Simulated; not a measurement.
All numbers below come from DFT PBE, scalar-relativistic, plane waves, PAW. All cells share a 420 eV cutoff and Γ-centred k meshes spaced at most about 0.3 Å⁻¹ (about 0.25 or finer for metals, 2π included). No spin polarisation in the final relaxations.

These are static total energies at zero pressure.

Compare these two cells of SiSn2, each relaxed at this level.

A.

```cif
data_structure
_symmetry_space_group_name_H-M 'P-3m1'
_symmetry_Int_Tables_number 164
_cell_length_a 3.6098
_cell_length_b 3.6098
_cell_length_c 13.3965
_cell_angle_alpha 90.000
_cell_angle_beta 90.000
_cell_angle_gamma 120.000
_cell_volume 151.18
loop_
_atom_site_label
_atom_site_type_symbol
_atom_site_symmetry_multiplicity
_atom_site_Wyckoff_symbol
_atom_site_fract_x
_atom_site_fract_y
_atom_site_fract_z
_atom_site_occupancy
Si1 Si 2 d 0.33333 0.66667 0.45911 1
Sn1 Sn 2 d 0.33333 0.66667 0.09613 1
Sn2 Sn 2 d 0.33333 0.66667 0.70238 1
```

B.

```cif
data_structure
_symmetry_space_group_name_H-M 'P-6m2'
_symmetry_Int_Tables_number 187
_cell_length_a 3.2711
_cell_length_b 3.2711
_cell_length_c 15.4887
_cell_angle_alpha 90.000
_cell_angle_beta 90.000
_cell_angle_gamma 120.000
_cell_volume 143.53
loop_
_atom_site_label
_atom_site_type_symbol
_atom_site_symmetry_multiplicity
_atom_site_Wyckoff_symbol
_atom_site_fract_x
_atom_site_fract_y
_atom_site_fract_z
_atom_site_occupancy
Si1 Si 2 g 0.00000 0.00000 0.65804 1
Sn1 Sn 2 h 0.33333 0.66667 0.81054 1
Sn2 Sn 1 d 0.33333 0.66667 0.50000 1
Sn3 Sn 1 a 0.00000 0.00000 0.00000 1
```

Task: Which would you expect to be lower, and how large is the difference?

Result: A is lower, by 182 meV/atom. A has space group P-3m1 (No. 164), 25.2 Å³/atom and no gap on its mesh; B has Si and Sn ordered on hcp sites, space group P-6m2 (No. 187), 23.9 Å³/atom and no gap. Counting Si atoms around Sn (those within 1.25 times the shortest such distance or 1.15 times the sum of covalent radii; the shortest distance is added where it is long for a bond; a slash parts the counts of unlike sites), A has Sn 4 from 3.0 Å/1+6 from 4.9 Å and B has Sn 3 from 3.0 Å/6 from 3.1 Å/2+12 from 5.3 Å. The lower one is the more open, so pressure narrows the difference. Even the lower one lies +0.19 eV/atom against the reference forms of the elements (uncorrected), so neither is stable at this level. Both come from invented guesses.

Cells relaxed within their symmetry can be saddle points.

The 182 meV/atom preference for A probably comes mainly from Si–Si bonding. Its coordinates place the two Si layers together as a buckled honeycomb, where each Si has three Si neighbours at nearly the bond length of elemental silicon. B instead separates the Si layers with Sn and spreads the Si atoms within each layer to the 3.2711 Å lattice repeat, too far for normal covalent bonds. Close packing gives B the smaller volume, but it suits Si poorly, since its compact valence orbitals favour a few short, directional bonds.

Sn–Si contacts don't explain the order: they start at 3.0 Å in both cells, long for a covalent bond, and B has more of them around some of its Sn atoms. The positive energy of even the better cell fits the known tendency of Si and Sn to separate, as their size mismatch costs strain while their similar electronegativities offer little ionic gain. The comparison doesn't separate the gain from Si–Si bonding from the relief of strain in the Sn layers, which are also less compressed laterally in A.

Run times: of two of the runs behind this (PBE cell relaxation; inputs of 6 atoms), the shorter took 4.8 min of wall time and the longer 11 min, on one thread of Intel Xeon at 2.5 GHz (Skylake/Cascade Lake). Launch command: `dft run input.yaml --threads 1 --pin off --max-ram 2560MiB --backend cpu --events-out ev --progress --plain --runs-dir out`. The hosts were shared, and the program was a development build.
